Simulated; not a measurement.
# AlB5N6: balancing the decomposition

Computed with DFT PBE, scalar-relativistic, plane waves, PAW. Settings: cutoff 420 eV, Γ-centred meshes spaced at most about 0.3 Å⁻¹ (2π included), Gaussian smearing. No spin polarisation.

Formation energies are uncorrected and refer to the elements' standard structures at the same level (N₂ as a molecule).

All energies are static (0 K, no zero-point motion). Weakly bound directions are ill-defined at this level, which has no dispersion term (AlB5N6 P-6m2, BN P6_3/mmc).

A trial structure of AlB5N6 (reached from: B/Al ordered on a cell of BN; relaxed: space group P-6m2 (No. 187), a = 2.648 Å, c = 23.845 Å) has a formation energy of -0.719 eV/atom. At its composition the lowest mixture among the elements and 6 reference phases computed alike (others may be missing) consists of these:

```
        phase             source  ΔE_f (eV/atom)
 AlN (P6_3mc)                COD          -1.368
BN (P6_3/mmc)  Materials Project          -1.252
```

Problem. Write the balanced decomposition and find its energy per atom, per formula unit and per mole of formula units.

Solution. Balancing Al, B and N gives AlB5N6 → AlN + 5 BN. The left side holds 12 atoms, and the products take 2/12 (AlN) and 10/12 (BN) of them. The mixture therefore lies at 2/12 × (-1.368) + 10/12 × (-1.252) = -1.271 eV/atom. The reaction energy is -1.271 − (-0.719) = -0.552 eV/atom. Times 12 atoms that is -6.624 eV per AlB5N6, and times 96.485 it is -639 kJ per mole of AlB5N6. Decomposition is downhill, so the trial structure is unstable against this mixture.
